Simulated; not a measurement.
# Energy ranking of BeOs₃ structures

The calculation used DFT PBE, scalar-relativistic, plane waves, PAW. Settings: cutoff 420 eV, Γ-centred meshes spaced at most about 0.3 Å⁻¹, and about 0.25 Å⁻¹ or finer for metals (2π included), Gaussian smearing. No spin polarisation.

The zero of energy is the elements' standard structures at the same level; no fitted shifts are applied.

These are static total energies at zero pressure. The comparison covers the computed candidates alone. Spin–orbit coupling, which can matter for Os, is left out.

Invented guesses were relaxed alike, and ends that match in structure were merged. ΔE counts from the first row. Coordination counts all near atoms (those within 1.25 times the shortest distance at each site; a plus sign parts nearer from farther groups). The ends were matched against large subsets of the Crystallography Open Database and the Materials Project, so a missing match doesn't prove that a structure is unreported.

```csv
#,reached from,type and space group,atoms,Å³/atom,coordination,ΔE (meV/atom),gap on mesh (eV),in databases
1,close-packed layers stacked ABCB,P-3m1 (No. 164),4,13.2,"Be 12, Os 12",0,0.00,no match
2,BiF3 (D0_3) type (Fm-3m),"BiF3 (D0_3), Fm-3m (No. 225)",4,13.3,"Be 8+6, Os 8+6",236,0.00,no match
3,Cu3Au (L1_2) type (Pm-3m),"Cu3Au (L1_2), Pm-3m (No. 221)",4,13.4,"Be 12, Os 12",311,0.00,no match
4,A15 type (Pm-3n),"A15, Pm-3n (No. 223)",8,13.6,"Be 12, Os 2+12",428,0.00,no match
```

The lowest: Space group P-3m1 (No. 164), trigonal, a = 2.723 Å, c = 8.196 Å. Be is surrounded by 6 Os at 2.48 Å and 6 Be at 2.72 Å; around Os on a site of symmetry 3m lie 3 Be at 2.48 Å and 9 Os at 2.69–2.72 Å; Os on a site of symmetry -3m has 12 Os at 2.69–2.72 Å. Its energy over the elements is +0.13 eV/atom. It can't be a ground state, since the elements alone are lower. An observed structure of this formula, if there is one, may be missing.

```
CELL_PARAMETERS angstrom
2.72298 0.00000 0.00000
-1.36149 2.35817 0.00000
0.00000 0.00000 8.19640
ATOMIC_POSITIONS crystal
Be 0.00000 0.00000 0.00000
Os 0.66667 0.33333 0.76558
Os 0.33333 0.66667 0.23442
Os 0.00000 0.00000 0.50000
```

The second: Space group Fm-3m (No. 225), cubic, a = 5.975 Å. Be is surrounded by 8 Os at 2.59 Å and 6 Os at 2.99 Å; Os on a site of symmetry m-3m has 8 Os at 2.59 Å and 6 Be at 2.99 Å; around Os on a site of symmetry -43m lie 4 Be at 2.59 Å, 4 Os at 2.59 Å and 6 Os at 2.99 Å. Counting all near atoms, the first has Be 12, Os 12 and the second has Be 8+6, Os 8+6. Cells relaxed within their symmetry can be saddle points. Some structure types and database cells were kept out of the candidates from the start, so a known form may be missing.
